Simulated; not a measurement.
YN in the h-MgO-type structure, relaxed with r2SCAN, was run in a plane-wave code under altered settings. All numbers are computed, without spin polarisation but where a row says otherwise.

```yaml
crystal:
  lattice:
    - [4.01887, 0.00000, 0.00000]
    - [-2.00944, 3.48044, 0.00000]
    - [0.00000, 0.00000, 4.90427]
  atoms:
    - { symbol: Y, position: [0.33333, 0.66667, 0.25000] }
    - { symbol: Y, position: [0.66667, 0.33333, 0.75000] }
    - { symbol: N, position: [0.66667, 0.33333, 0.25000] }
    - { symbol: N, position: [0.33333, 0.66667, 0.75000] }
```

The base run's other keys:
```yaml
kpoints:
  mp_grid: { grid: [6, 6, 2] }
hamiltonian:
  xc: hse06
scf:
  occupations: { method: fixed }
  n_extra_bands: 5
```

It takes 14 iterations with 1373 plane waves at 420 eV and 14 k points, and leaves a mean stress of -0.57 GPa. The gap over this mesh is 1.686 eV. It ran on 4 threads of Intel(R) Xeon(R) Processor @ 2.50GHz (Skylake/Cascade Lake), on a shared host.

Outcomes, with energy and stress as changes against the base:
```tsv
setting	outcome	ΔF (meV/atom)	Δ mean stress (GPa)	gap on the mesh (eV)	iterations	wall time
PBE hybrid, exx coeff 0.1, omega 0.5 1/Å	converged	–	+1.4	0.891	12	63 s
PBE hybrid, exx coeff 0.4, omega 0.5 1/Å	converged	–	-0.5	1.525	15	60 s
PBE hybrid, exx coeff 1.5, omega 0.2078 1/Å	refused	–	–	–	–	0.12 s
scf.occupations: cold 0.2	converged	0.0	0.0	1.686	13	41 s
```
A dash marks a value that wasn't obtained or can't be compared. Stress is positive in compression. The base took 68 s. The base's mesh is coarse for a hybrid, so its own values aren't converged.

- PBE hybrid, exx coeff 0.1, omega 0.5 1/Å. That is 10 % exact exchange, screened with ω = 0.5 1/Å, against HSE06's 25 % screened at 0.208 1/Å. The mean stress moves by +1.4 GPa and the gap on the mesh by -0.795 eV (to 0.891). Totals of different functionals aren't comparable.
- PBE hybrid, exx coeff 0.4, omega 0.5 1/Å. That is 40 % exact exchange, screened with ω = 0.5 1/Å, against HSE06's 25 % screened at 0.208 1/Å. The mean stress moves by -0.5 GPa and the gap on the mesh by -0.161 eV (to 1.525). Totals of different functionals aren't comparable.
- PBE hybrid, exx coeff 1.5, omega 0.2078 1/Å. The program doesn't start. Error: invalid value for `hamiltonian.xc.exx.coeff`: must be finite and in (0, 1]; got 1.5

Within 1 meV an atom, 0.1 GPa and 0.005 eV of the base stay: scf.occupations: cold 0.2.

The program warns that its thresholds are loose for a hybrid's stress.

The meshes of the hybrids are coarse, so their gaps aren't converged to the digits shown.
